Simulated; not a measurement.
All numbers below come from DFT PBE, scalar-relativistic, plane waves, PAW. Settings: cutoff 420 eV, Γ-centred meshes spaced at most about 0.3 Å⁻¹ (2π included), Gaussian smearing. No spin polarisation in the final relaxations.

These are static total energies at zero pressure.

Compare these two cells of SiGe3C4, each relaxed at this level.

1.

Space group P3m1 (No. 156). a = 3.209 Å, b = 3.209 Å, c = 10.563 Å, α = 90.00°, β = 90.00°, γ = 120.00°
```json
{"atom": "Si", "site": "1a", "symmetry": "3m.", "x": "0.0000", "y": "0.0000", "z": "0.7534"}
{"atom": "Ge", "site": "1c", "symmetry": "3m.", "x": "0.6667", "y": "0.3333", "z": "0.9987"}
{"atom": "Ge", "site": "1c", "symmetry": "3m.", "x": "0.6667", "y": "0.3333", "z": "0.5061"}
{"atom": "Ge", "site": "1a", "symmetry": "3m.", "x": "0.0000", "y": "0.0000", "z": "0.2522"}
{"atom": "C", "site": "1c", "symmetry": "3m.", "x": "0.6667", "y": "0.3333", "z": "0.1879"}
{"atom": "C", "site": "1c", "symmetry": "3m.", "x": "0.6667", "y": "0.3333", "z": "0.6969"}
{"atom": "C", "site": "1a", "symmetry": "3m.", "x": "0.0000", "y": "0.0000", "z": "0.4415"}
{"atom": "C", "site": "1a", "symmetry": "3m.", "x": "0.0000", "y": "0.0000", "z": "0.9333"}
```

2.

Space group P-43m (No. 215). a = 4.549 Å, b = 4.549 Å, c = 4.549 Å, α = 90.00°, β = 90.00°, γ = 90.00°
```csv
atom,site,symmetry,x,y,z
Si,1b,-43m,0.5000,0.5000,0.5000
Ge,3d,-42.m,0.0000,0.5000,0.0000
C,4e,.3m,0.2573,0.7427,0.7427
```

Question: Which form is favoured at zero pressure, and by what margin per atom?

Answer: Cell 2 is lower, by 12 meV/atom. Cell 1 has Si and Ge ordered on wurtzite sites, space group P3m1 (No. 156), 11.8 Å³/atom and a gap of 2.23 eV on its mesh; cell 2 has Si and Ge ordered on zinc blende sites, space group P-43m (No. 215), 11.8 Å³/atom and a gap of 1.77 eV. Even the lower one lies +0.29 eV/atom against the reference forms of the elements (uncorrected), so neither is stable at this level. In cell 1, around Si lie 4 C at 1.90–1.95 Å; Ge on its first site is surrounded by 4 C at 1.98–2.00 Å; around C on its first site lie 4 Ge at 1.97–2.00 Å; 5 more sites not described. In cell 2, Si is surrounded by 4 C at 1.91 Å; Ge is surrounded by 4 C at 1.99 Å; around C lie 1 Si at 1.91 Å and 3 Ge at 1.99 Å. Both come from invented guesses.

Kohn–Sham gaps at this level usually fall short of measured ones. Cells relaxed within their symmetry can be saddle points.

Run times: of two of the runs behind this (PBE cell relaxation; inputs of 8 atoms), the shorter needed 23 s of wall time and the longer 74 s, on one thread of AMD EPYC 7R43 (Zen 3). Launch command: `dft run input.yaml --threads 1 --pin off --max-ram 2560MiB --backend cpu --events-out ev --progress --plain --runs-dir out`. The hosts were shared with other jobs. The program was a development build.
